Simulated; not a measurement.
# A two-dimensional sheet of GeSe₂ of the 1T type: a line through an energy map

Aim: follow the energy of a two-dimensional sheet of GeSe₂ of the 1T type (3 atoms in the cell) along one coordinate, lattice constant a of the sheet (both vectors scaled alike), with the other held at thickness: height of Se2 above Se3, all heights scaled alike = 2.931 Å.

Method: DFT PBE+D3(BJ), scalar-relativistic, plane waves, PAW.

19 further runs of the same task are left out: 19 set aside as unsound or not needed. Runs told in other sessions of the task aren't counted.

### Step 1. The starting structure

Symmetry: P-3m1, No. 164, trigonal system. The conventional cell has a = 3.302 Å, b = 3.302 Å, c = 32.000 Å, α = 90.00°, β = 90.00°, γ = 120.00°. Ge (site symmetry -3m) is surrounded by 6 Se at 2.40 Å. Se (site symmetry 3m) has 3 Ge at 2.40 Å in its first shell of neighbours.

Structure file:

```
CELL_PARAMETERS angstrom
3.30200 0.00000 0.00000
-1.65100 2.85962 0.00000
0.00000 0.00000 32.00000
ATOMIC_POSITIONS crystal
Ge 0.00000 0.00000 0.50000
Se 0.33333 0.66667 0.54580
Se 0.66667 0.33333 0.45420
```

This is the geometry of the first run shown, built on a cell relaxed beforehand with the same method.

### Step 2. What is varied

Atoms count from 1 in the order of the input.

The lattice constant and the thickness of a sheet are varied, nothing relaxed.

First coordinate, lattice constant a of the sheet (both vectors scaled alike): 7 values from 3.302 to 3.876 Å. Second coordinate, thickness: height of Se2 above Se3, all heights scaled alike: 7 values from 2.720 to 3.352 Å.

Nothing else is relaxed. Points are written as (first, second).

### Step 3. The run at (3.302 Å, 2.931 Å)

Along c the cell is not periodic, so the sheet has no images above or below.

input.yaml

```yaml
crystal:
  lattice:
    - [3.302, 0.0, 0.0]
    - [-1.651, 2.8596158833, 0.0]
    - [0.0, 0.0, 32.0]
  atoms:
    - { symbol: Ge, position: [0.0, 0.0, 0.5] }
    - { symbol: Se, position: [0.3333333333, 0.6666666667, 0.545796875] }
    - { symbol: Se, position: [0.6666666667, 0.3333333333, 0.454203125] }
  periodic: [true, true, false]
basis:
  ecutwfc: 420
kpoints:
  mp_grid: { grid: [15, 15, 1] }
hamiltonian:
  xc: pbe
  pseudopotentials: { kind: paw, paw: { folder: soft_1 } }
  dispersion: d3bj
scf:
  occupations: { method: gaussian, width: 0.1 }
output:
  forces: true
  stress: true
  eigenvalues: true
```

Command:

```
$ dft run input.yaml --threads 1 --pin off --max-ram 3072MiB --backend cpu --events-out ev --progress --plain --runs-dir out
```

Log (excerpt; [...] marks lines left out):

```text
Warning: RAYON_NUM_THREADS=1 ignored (pool sized by the plan → 1); use --threads N
[...]
Pseudopotentials: kind: paw
Pseudopotential: Ge, paw, valence charge 14, recommended cutoff 420 eV (normal), <dir>
Pseudopotential: Se, paw, valence charge 16, recommended cutoff 420 eV (normal), <dir>
Functional definition: PBE
[...]
Crystal: 3 atoms, lattice volume = 302.158 Å³
Basis set: ecut = 420 eV, 6011 PW (Γ), exchange–correlation on 48×48×432 points (8 copies of the dense FFT grid, shifted against one another)
Bands: 28, of which v1, the nominal top of the filled ones, is band 23 counted from 1 (22 counted from 0)
Symmetry: 12 space group operations
Space group: P-3m1 (ITA 164), of the structure as read, at distance tolerance 6.7e-5 Å
k-points: 27 of 225
[...]
SCF iter   1: F=—  HF=-15233.651515 eV  |F-HF|=—  |Δ(HF+E_count)|=         —  Δρ=1.63e-2  dr2=6.46e-1  ethr=1.40e-3  ⟨swp⟩=1.7  Hψ=6404  notcnv=0
[...]
SCF iter   8: F=-15233.523897 eV  HF=-15233.523897 eV  |F-HF|=3.60e-8  |Δ(HF+E_count)|=   2.54e-7  Δρ=2.40e-6  dr2=1.54e-8  ethr=2.17e-10  ⟨swp⟩=16.6  Hψ=5013  notcnv=0
[...]
SCF converged after 8 iterations
Free energy (F): -15233.523897 eV
[...]
E sigma→0 (E₀):  -15233.521415 eV
Entropy (-TS):   -0.004963 eV (-1.654 meV/atom)
Fermi energy:    -4.798271 eV
[...]
--- Forces (eV/Å), atoms counted from 1 ---
  atom   1  Ge     0.00000000    -0.00000000     0.00000000
  atom   2  Se     0.00000000    -0.00000000     1.97698341
  atom   3  Se    -0.00000000     0.00000000    -1.97698341
[...]
--- 2D stress c σ (N/m, compression-positive) ---
       15.091683      -0.000000       0.000000
       -0.000000      15.091683       0.000000
        0.000000       0.000000       0.000000
  P = ½ c Tr σ = 15.0917 N/m
--- Band table (eV; the first three rows and the last of 27) ---
[...]
  ° read free of the cell's end (the report's vacuum.weakly_bound_levels)
```

It took 26 s on 1 thread of Arm Neoverse N1, shared host; peak memory 0.56 GiB.

From the log: work function 4.80 eV.

### Step 4. The same system, input altered

input.yaml, as its differences from that of step 3:

```diff
@@ -18,7 +18,9 @@
   dispersion: d3bj
+  hubbard: { sites: [{ species: Se, l: p, u_eff: 40.0 }] }
 scf:
   occupations: { method: gaussian, width: 0.1 }
+  max_iter: 75
 output:
   forces: true
+  eigenvalues: true
   stress: true
-  eigenvalues: true
```

Command:

```
$ dft run input.yaml --threads 1 --pin off --max-ram 3072MiB --backend cpu --events-out ev --progress --plain --runs-dir out
```

Log (excerpt; [...] marks lines left out):

```text
Warning: RAYON_NUM_THREADS=1 ignored (pool sized by the plan → 1); use --threads N
Ge: projections on atomic orbitals take those of the free atom [Ar] 3d10 4s2 4p2, of charge +0.00 (hamiltonian.pseudopotentials.projection_atoms); the dataset's partial waves leave at most 1.4e-6 of an orbital's norm unspanned inside its sphere
Se: projections on atomic orbitals take those of the free atom [Ar] 3d10 4s2 4p4, of charge +0.00 (hamiltonian.pseudopotentials.projection_atoms); the dataset's partial waves leave at most 2.3e-6 of an orbital's norm unspanned inside its sphere
[...]
[... 4 set-up lines as earlier in the session ...]
[...]
Crystal: 3 atoms, lattice volume = 302.158 Å³
[...]
k-points: 27 of 225
[...]
SCF iter   1: F=—  HF=-15191.431364 eV  |F-HF|=—  |Δ(HF+E_count)|=         —  Δρ=4.24e-2  dr2=1.19e1  ethr=3.10e-3  ⟨swp⟩=14.2  Hψ=5112  notcnv=0
[...]
SCF iter  11: F=-15195.051846 eV  HF=-15195.051846 eV  |F-HF|=2.85e-8  |Δ(HF+E_count)|=   4.92e-8  Δρ=1.99e-6  dr2=2.30e-8  ethr=2.17e-10  ⟨swp⟩=24.4  Hψ=6354  notcnv=0
[...]
SCF converged after 11 iterations
Free energy (F): -15195.051846 eV
[...]
E sigma→0 (E₀):  -15195.051846 eV
Fermi energy:    -19.133085 eV
[...]
--- Forces (eV/Å), atoms counted from 1 ---
  atom   1  Ge     0.00000000     0.00000000     0.00000000
  atom   2  Se    -0.00000000    -0.00000000    -4.03724270
  atom   3  Se     0.00000000     0.00000000     4.03724270
[...]
--- 2D stress c σ (N/m, compression-positive) ---
       26.819005       0.000000       0.000000
        0.000000      26.819005       0.000000
        0.000000       0.000000       0.000000
  P = ½ c Tr σ = 26.8190 N/m
--- Band table (eV; the first three rows and the last of 27) ---
[...]
  the weakly bound empty levels are not read free of the cell's end (hubbard_term)
Occupation matrices written to <dir>
```

Run time: 37 s. Hardware: 1 thread of Arm Neoverse N1, shared host; peak memory 0.64 GiB.

### Step 5. Can this result be trusted?

The run converged and reported no error. It gives a largest force of 4.0 eV/Å, far from the sound run.

In the input, hamiltonian.hubbard.sites is [{species: Se, l: p, u_eff: 40.0}]. The Hubbard parameter is far from any physical value.

The way back: delete hamiltonian.hubbard.sites.

```
    run     ending                                                    energy change  gap (eV)  force (eV/Å)  cycles  time
 step 3  converged                                                                0      0.00          1.98       8  26 s
altered  converged  +12.82 eV/atom (Hubbard term changed: no physical gain or loss)      2.18          4.04      11  37 s
```

Changing the Hubbard U moves the energy by +12.82 eV/atom, and a gap of 2.18 eV opens on the mesh and the largest force goes from 1.98 to 4.04 eV/Å. The U term adds an energy of its own, so the shift says nothing about which run is better. U shifts the shell's levels, filled ones down and empty ones up, which widens the gap here. Cost: 11 SCF cycles against 8, 37 s against 26 s.

### Step 6. Grid point (3.398 Å, 2.931 Å)

input.yaml, as its differences from that of step 3:

```diff
@@ -2,4 +2,4 @@
   lattice:
-    - [3.302, 0.0, 0.0]
-    - [-1.651, 2.8596158833, 0.0]
+    - [3.398, 0.0, 0.0]
+    - [-1.699, 2.9427543221, 0.0]
     - [0.0, 0.0, 32.0]
```

Command:

```
$ dft run input.yaml --threads 1 --pin off --max-ram 3072MiB --backend cpu --events-out ev --progress --plain --runs-dir out
```

Log (excerpt; [...] marks lines left out):

```text
[...]
SCF converged after 8 iterations
Free energy (F): -15233.939109 eV
[...]
E sigma→0 (E₀):  -15233.936888 eV
Entropy (-TS):   -0.004443 eV (-1.481 meV/atom)
Fermi energy:    -5.128460 eV
[...]
--- Forces (eV/Å), atoms counted from 1 ---
  atom   1  Ge     0.00000000     0.00000000     0.00000000
  atom   2  Se     0.00000000     0.00000000     1.42483977
  atom   3  Se    -0.00000000    -0.00000000    -1.42483977
[...]
--- 2D stress c σ (N/m, compression-positive) ---
        9.068342       0.000000       0.000000
       -0.000000       9.068342       0.000000
        0.000000       0.000000       0.000000
  P = ½ c Tr σ = 9.0683 N/m
--- Band table (eV; the first three rows and the last of 27) ---
[...]
  ° read free of the cell's end (the report's vacuum.weakly_bound_levels)
```

It took 26 s on 1 thread of Arm Neoverse N1, shared host; peak memory 0.57 GiB.

Read from this run: work function 5.13 eV.

### Step 7. Grid point (3.493 Å, 2.931 Å)

input.yaml, as its differences from that of step 6:

```diff
@@ -2,4 +2,4 @@
   lattice:
-    - [3.398, 0.0, 0.0]
-    - [-1.699, 2.9427543221, 0.0]
+    - [3.493, 0.0, 0.0]
+    - [-1.7465, 3.0250267354, 0.0]
     - [0.0, 0.0, 32.0]
```

Command:

```
$ dft run input.yaml --threads 1 --pin off --max-ram 3072MiB --backend cpu --events-out ev --progress --plain --runs-dir out
```

Log (excerpt; [...] marks lines left out):

```text
Warning: RAYON_NUM_THREADS=1 ignored (pool sized by the plan → 1); use --threads N
[...]
[... 4 set-up lines as earlier in the session ...]
[...]
Crystal: 3 atoms, lattice volume = 338.125 Å³
Basis set: ecut = 420 eV, 6593 PW (Γ), exchange–correlation on 48×48×432 points (8 copies of the dense FFT grid, shifted against one another)
Bands: 28, of which v1, the nominal top of the filled ones, is band 23 counted from 1 (22 counted from 0)
[... 1 set-up line as earlier in the session ...]
Space group: P-3m1 (ITA 164), of the structure as read, at distance tolerance 7.0e-5 Å
k-points: 27 of 225
[...]
SCF iter   1: F=—  HF=-15234.293314 eV  |F-HF|=—  |Δ(HF+E_count)|=         —  Δρ=1.53e-2  dr2=6.05e-1  ethr=1.32e-3  ⟨swp⟩=1.8  Hψ=5954  notcnv=0
[...]
SCF iter   8: F=-15234.174246 eV  HF=-15234.174246 eV  |F-HF|=4.42e-8  |Δ(HF+E_count)|=   7.84e-8  Δρ=1.79e-6  dr2=8.29e-9  ethr=2.17e-10  ⟨swp⟩=15.8  Hψ=4287  notcnv=0
[...]
SCF converged after 8 iterations
Free energy (F): -15234.174246 eV
[...]
E sigma→0 (E₀):  -15234.172007 eV
Entropy (-TS):   -0.004479 eV (-1.493 meV/atom)
Fermi energy:    -5.406007 eV
[...]
--- Forces (eV/Å), atoms counted from 1 ---
  atom   1  Ge     0.00000000    -0.00000000     0.00000000
  atom   2  Se     0.00000000     0.00000000     0.97809311
  atom   3  Se     0.00000000    -0.00000000    -0.97809311
[...]
--- 2D stress c σ (N/m, compression-positive) ---
        4.445380       0.000000       0.000000
       -0.000000       4.445380       0.000000
        0.000000       0.000000       0.000000
  P = ½ c Tr σ = 4.4454 N/m
--- Band table (eV; the first three rows and the last of 27) ---
[...]
  ° read free of the cell's end (the report's vacuum.weakly_bound_levels)
```

Run time: 28 s. Hardware: 1 thread of Arm Neoverse N1, shared host; peak memory 0.58 GiB.

Read from this run: work function 5.41 eV.

### Step 8. Point (3.589 Å, 2.931 Å)

input.yaml, as its differences from that of step 7:

```diff
@@ -2,4 +2,4 @@
   lattice:
-    - [3.493, 0.0, 0.0]
-    - [-1.7465, 3.0250267354, 0.0]
+    - [3.589, 0.0, 0.0]
+    - [-1.7945, 3.1081651742, 0.0]
     - [0.0, 0.0, 32.0]
```

Command:

```
$ dft run input.yaml --threads 1 --pin off --max-ram 3072MiB --backend cpu --events-out ev --progress --plain --runs-dir out
```

Log (excerpt; [...] marks lines left out):

```text
Warning: RAYON_NUM_THREADS=1 ignored (pool sized by the plan → 1); use --threads N
[...]
[... 4 set-up lines as earlier in the session ...]
[...]
Crystal: 3 atoms, lattice volume = 356.967 Å³
Basis set: ecut = 420 eV, 6881 PW (Γ), exchange–correlation on 48×48×432 points (8 copies of the dense FFT grid, shifted against one another)
Bands: 28, of which v1, the nominal top of the filled ones, is band 23 counted from 1 (22 counted from 0)
[... 1 set-up line as earlier in the session ...]
Space group: P-3m1 (ITA 164), of the structure as read, at distance tolerance 7.1e-5 Å
k-points: 27 of 225
[...]
SCF iter   1: F=—  HF=-15234.391622 eV  |F-HF|=—  |Δ(HF+E_count)|=         —  Δρ=1.47e-2  dr2=6.18e-1  ethr=1.35e-3  ⟨swp⟩=1.7  Hψ=5800  notcnv=0
[...]
SCF iter   8: F=-15234.268596 eV  HF=-15234.268595 eV  |F-HF|=4.42e-8  |Δ(HF+E_count)|=   3.15e-7  Δρ=2.07e-6  dr2=1.19e-8  ethr=2.17e-10  ⟨swp⟩=14.8  Hψ=4361  notcnv=0
[...]
SCF converged after 8 iterations
Free energy (F): -15234.268596 eV
[...]
E sigma→0 (E₀):  -15234.266745 eV
Entropy (-TS):   -0.003702 eV (-1.234 meV/atom)
Fermi energy:    -5.628211 eV
[...]
--- Forces (eV/Å), atoms counted from 1 ---
  atom   1  Ge     0.00000000     0.00000000     0.00000000
  atom   2  Se     0.00000000     0.00000000     0.60041321
  atom   3  Se    -0.00000000    -0.00000000    -0.60041321
[...]
--- 2D stress c σ (N/m, compression-positive) ---
        0.867135      -0.000000       0.000000
       -0.000000       0.867135       0.000000
        0.000000       0.000000       0.000000
  P = ½ c Tr σ = 0.8671 N/m
--- Band table (eV; the first three rows and the last of 27) ---
[...]
  ° read free of the cell's end (the report's vacuum.weakly_bound_levels)
```

It took 29 s on 1 thread of Arm Neoverse N1, shared host; peak memory 0.59 GiB.

Read from this run: work function 5.63 eV; gap on the mesh 0.06 eV, too small against the smearing to count.

### Step 9. The run at (3.685 Å, 2.931 Å)

input.yaml, as its differences from that of step 8:

```diff
@@ -2,4 +2,4 @@
   lattice:
-    - [3.589, 0.0, 0.0]
-    - [-1.7945, 3.1081651742, 0.0]
+    - [3.685, 0.0, 0.0]
+    - [-1.8425, 3.1913036129, 0.0]
     - [0.0, 0.0, 32.0]
```

Command:

```
$ dft run input.yaml --threads 1 --pin off --max-ram 3072MiB --backend cpu --events-out ev --progress --plain --runs-dir out
```

Log (excerpt; [...] marks lines left out):

```text
Warning: RAYON_NUM_THREADS=1 ignored (pool sized by the plan → 1); use --threads N
[...]
[... 4 set-up lines as earlier in the session ...]
[...]
Crystal: 3 atoms, lattice volume = 376.319 Å³
Basis set: ecut = 420 eV, 7367 PW (Γ), exchange–correlation on 50×50×432 points (8 copies of the dense FFT grid, shifted against one another)
Bands: 28, of which v1, the nominal top of the filled ones, is band 23 counted from 1 (22 counted from 0)
[... 1 set-up line as earlier in the session ...]
Space group: P-3m1 (ITA 164), of the structure as read, at distance tolerance 7.2e-5 Å
k-points: 27 of 225
[...]
SCF iter   1: F=—  HF=-15234.379771 eV  |F-HF|=—  |Δ(HF+E_count)|=         —  Δρ=1.42e-2  dr2=6.46e-1  ethr=1.41e-3  ⟨swp⟩=1.6  Hψ=5621  notcnv=0
[...]
SCF iter   8: F=-15234.247468 eV  HF=-15234.247468 eV  |F-HF|=2.43e-8  |Δ(HF+E_count)|=   1.63e-7  Δρ=2.42e-6  dr2=1.88e-8  ethr=2.17e-10  ⟨swp⟩=14.9  Hψ=4243  notcnv=0
[...]
SCF converged after 8 iterations
Free energy (F): -15234.247468 eV
[...]
E sigma→0 (E₀):  -15234.246207 eV
Entropy (-TS):   -0.002522 eV (-0.841 meV/atom)
Fermi energy:    -5.809447 eV
[...]
--- Forces (eV/Å), atoms counted from 1 ---
  atom   1  Ge     0.00000000     0.00000000     0.00000000
  atom   2  Se     0.00000000    -0.00000000     0.28843987
  atom   3  Se     0.00000000     0.00000000    -0.28843987
[...]
--- 2D stress c σ (N/m, compression-positive) ---
       -1.846140      -0.000000       0.000000
        0.000000      -1.846140       0.000000
        0.000000       0.000000       0.000000
  P = ½ c Tr σ = -1.8461 N/m
--- Band table (eV; the first three rows and the last of 27) ---
[...]
  ° read free of the cell's end (the report's vacuum.weakly_bound_levels)
```

Wall time 31 s (1 thread of Arm Neoverse N1, shared host); peak memory 0.61 GiB.

From the log: work function 5.81 eV; gap on the mesh 0.14 eV, too small against the smearing to count.

### Step 10. Grid point (3.780 Å, 2.931 Å)

input.yaml, as its differences from that of step 9:

```diff
@@ -2,4 +2,4 @@
   lattice:
-    - [3.685, 0.0, 0.0]
-    - [-1.8425, 3.1913036129, 0.0]
+    - [3.78, 0.0, 0.0]
+    - [-1.89, 3.2735760263, 0.0]
     - [0.0, 0.0, 32.0]
```

Command:

```
$ dft run input.yaml --threads 1 --pin off --max-ram 3072MiB --backend cpu --events-out ev --progress --plain --runs-dir out
```

Log (excerpt; [...] marks lines left out):

```text
[...]
SCF converged after 8 iterations
Free energy (F): -15234.136198 eV
[...]
E sigma→0 (E₀):  -15234.135388 eV
Entropy (-TS):   -0.001621 eV (-0.540 meV/atom)
Fermi energy:    -5.957536 eV
[...]
--- Forces (eV/Å), atoms counted from 1 ---
  atom   1  Ge    -0.00000000     0.00000000     0.00000000
  atom   2  Se    -0.00000000    -0.00000000     0.03146171
  atom   3  Se    -0.00000000     0.00000000    -0.03146171
[...]
--- 2D stress c σ (N/m, compression-positive) ---
       -3.849690       0.000000       0.000000
        0.000000      -3.849690       0.000000
        0.000000       0.000000       0.000000
  P = ½ c Tr σ = -3.8497 N/m
--- Band table (eV; the first three rows and the last of 27) ---
[...]
```

It took 32 s on 1 thread of Arm Neoverse N1, shared host; peak memory 0.64 GiB.

From the log: work function 5.96 eV; gap on the mesh 0.20 eV, too small against the smearing to count.

### Step 11. Grid point (3.876 Å, 2.931 Å)

input.yaml, as its differences from that of step 10:

```diff
@@ -2,4 +2,4 @@
   lattice:
-    - [3.78, 0.0, 0.0]
-    - [-1.89, 3.2735760263, 0.0]
+    - [3.876, 0.0, 0.0]
+    - [-1.938, 3.3567144651, 0.0]
     - [0.0, 0.0, 32.0]
```

Command:

```
$ dft run input.yaml --threads 1 --pin off --max-ram 3072MiB --backend cpu --events-out ev --progress --plain --runs-dir out
```

Log (excerpt; [...] marks lines left out):

```text
[...]
SCF converged after 8 iterations
Free energy (F): -15233.952246 eV
[...]
E sigma→0 (E₀):  -15233.951698 eV
Entropy (-TS):   -0.001094 eV (-0.365 meV/atom)
Fermi energy:    -6.078959 eV
[...]
--- Forces (eV/Å), atoms counted from 1 ---
  atom   1  Ge     0.00000000     0.00000000     0.00000000
  atom   2  Se    -0.00000000     0.00000000    -0.18771002
  atom   3  Se     0.00000000    -0.00000000     0.18771002
[...]
--- 2D stress c σ (N/m, compression-positive) ---
       -5.321877       0.000000       0.000000
        0.000000      -5.321877       0.000000
        0.000000       0.000000       0.000000
  P = ½ c Tr σ = -5.3219 N/m
--- Band table (eV; the first three rows and the last of 27) ---
[...]
```

Run time: 32 s. Hardware: 1 thread of Arm Neoverse N1, shared host; peak memory 0.66 GiB.

Read from this run: work function 6.08 eV; gap on the mesh 0.23 eV, too small against the smearing to count.

### Step 12. Results

| lattice constant a of the sheet (both vectors scaled alike) (Å) | step | energy (meV/atom) | slope (meV/atom per Å) | band gap on the k-mesh (eV) |
| --- | --- | --- | --- | --- |
| 3.302 | 3 | 248 | −1796 | 0.00 |
| 3.398 | 6 | 110 | −1110 | 0.00 |
| 3.493 | 7 | 31 | −560 | 0.00 |
| 3.589 | 8 | 0 | −112 | 0.06 |
| 3.685 | 9 | 7 | 245 | 0.14 |
| 3.780 | 10 | 44 | 524 | 0.20 |
| 3.876 | 11 | 105 | 743 | 0.23 |

Energies count from the lowest point of the line. Slopes come from the forces (and the stress, where the cell changes), not from differences of energies.

```
                                                                               run                                       outcome
step 4, run with hubbard.sites [{species: Se, l: p, u_eff: 40.0}] (against step 3)  converged, 11 SCF cycles; not a sound result
```

**Reading.** The lowest point computed on the line is at 3.589 Å. A fit to energies and slopes at the lowest point and its two neighbours puts the minimum at 3.6168 Å, with a curvature of about 3900 meV/atom per Å². The highest point computed, at 3.302 Å, lies 248 meV/atom above the lowest. The gap on the mesh reads zero on part of the line; semilocal functionals close small gaps early. This is one cut through a surface in two coordinates; the map's lowest point lies off it. The gap on the mesh closes on part of the grid.
